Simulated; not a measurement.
## O started on a N site in zincblende GaN, 64 atoms, charge +1

All numbers come from an electronic-structure code (PAW, plane waves, no spin–orbit coupling) at the single k point (¼, ¼, ¼) without its symmetry partners. The atoms were relaxed with PBEsol in a fixed cell; other functionals are single points on those atoms unless said otherwise. The valence top and gap of the host come from its small cell on a dense mesh, with the band extrema sought between the mesh points, lined up by the mean potential, PBEsol gap 1.70 eV, HSE06 gap 3.00 eV. The charge correction uses an assumed dielectric constant of 9.7.

Relaxed structure:

```
Ga N O
1.0
     8.99624    0.00000    0.00000
     0.00000    8.99624    0.00000
     0.00000    0.00000    8.99624
Ga N O
32 31 1
Cartesian
  0.0030 0.0016 0.0030
  0.0039 0.0040 4.4949
  0.0042 4.4944 0.0049
  0.0083 4.4993 4.5004
  4.4948 0.0035 0.0035
  4.4983 0.0072 4.4992
  4.4999 4.4982 0.0084
  4.4506 4.4516 4.4512
  2.2490 2.2471 0.0027
  2.2452 2.2452 4.4950
  2.2467 6.7512 0.0050
  2.2427 6.7470 4.4993
  6.7521 2.2454 0.0059
  6.7476 2.2429 4.4996
  6.7485 6.7483 0.0094
  6.7941 6.7956 4.4531
  2.2494 0.0009 2.2495
  2.2461 0.0034 6.7511
  2.2449 4.4936 2.2452
  2.2427 4.4980 6.7492
  6.7505 0.0045 2.2469
  6.7484 0.0089 6.7493
  6.7484 4.4990 2.2447
  6.7959 4.4504 6.7959
  0.0024 2.2480 2.2491
  0.0061 2.2450 6.7533
  0.0046 6.7515 2.2468
  0.0081 6.7479 6.7490
  4.4950 2.2454 2.2459
  4.4982 2.2423 6.7470
  4.4980 6.7465 2.2422
  4.4543 6.7922 6.7935
  1.1257 1.1246 1.1261
  1.1244 1.1244 5.6232
  1.1241 5.6233 1.1245
  1.1258 5.6227 5.6249
  5.6230 1.1244 1.1246
  5.6231 1.1248 5.6230
  5.6240 5.6225 1.1259
  3.3756 3.3746 1.1248
  3.3797 3.3797 5.6281
  3.3757 7.8705 1.1252
  3.3812 7.8646 5.6174
  7.8712 3.3755 1.1265
  7.8668 3.3793 5.6187
  7.8714 7.8719 1.1262
  7.8660 7.8663 5.6303
  3.3751 1.1246 3.3752
  3.3752 1.1242 7.8699
  3.3787 5.6275 3.3792
  3.3810 5.6165 7.8656
  7.8703 1.1250 3.3758
  7.8724 1.1253 7.8726
  7.8660 5.6184 3.3825
  7.8659 5.6288 7.8671
  1.1243 3.3752 3.3759
  1.1256 3.3747 7.8725
  1.1251 7.8704 3.3764
  1.1252 7.8707 7.8712
  5.6274 3.3799 3.3804
  5.6181 3.3789 7.8657
  5.6163 7.8652 3.3798
  5.6298 7.8651 7.8665
  5.6224 5.6197 5.6208
```

Chemical potentials μ are those of reference phases of the elements at zero temperature by the same functional (the usual solids, diamond for C, grey Sn, and the molecules H2, N2, O2, F2, Cl2, Br2 and S8).

```
functional  E(defect) − E(host) − Σ nμ + q·E_VBM (eV)  monopole (eV)  alignment (eV)  formation energy at E_F = VBM (eV)  moment (μB)  wall time, shared host
    PBEsol                                      -3.46           0.23           -0.02                               -3.25  0 (no spin)       19 s (relaxation)
     HSE06                                      -4.28           0.23           -0.01                               -4.06  0 (no spin)                 2.3 min
```

Q: How does the monopole term follow by hand for this cubic cell?

A: q²·α·e²/(4πε₀)/(2εL) with the Madelung constant α = 2.837 and e²/4πε₀ = 14.40 eV·Å: 1 × 2.837 × 14.40 / (2 × 9.7 × 8.996) = 0.23 eV.

HSE06 one-electron levels near the gap (the ten most localised at most), from the host's valence top, not corrected for the charge's images:

```
level (eV)  spin  filling  atoms sharing it  element of the atom with most weight
     -0.22  both     2.00              40.3                                spread
     -0.22  both     2.00              40.3                                spread
```

All elements are taken at their own reference at once; growth conditions shift these energies, within the limits that competing phases set.

One k point and a cell of this size can leave errors of several tenths of an eV in such numbers.

Wall-clock times, where recorded: PBEsol relaxation (64 atoms), 4.2 s on one NVIDIA GB200 GPU, with 8 threads; PBEsol single point (5 runs, 2 to 64 atoms), 0.5 to 21 s each on 2 to 8 threads, plus one NVIDIA GB300 GPU for one of the runs; HSE06 single point (6 runs, 2 to 64 atoms), 3.9 s to 5.9 min each on 2 to 8 threads, plus one NVIDIA GB200 or GB300 GPU for 2 of the runs. They ran on 2 to 8 threads of Arm Neoverse V2 (where recorded), plus one NVIDIA GB200 or GB300 GPU for 4 of the runs. This isn't a like-for-like benchmark. Some machines were shared, and the program was a development build.
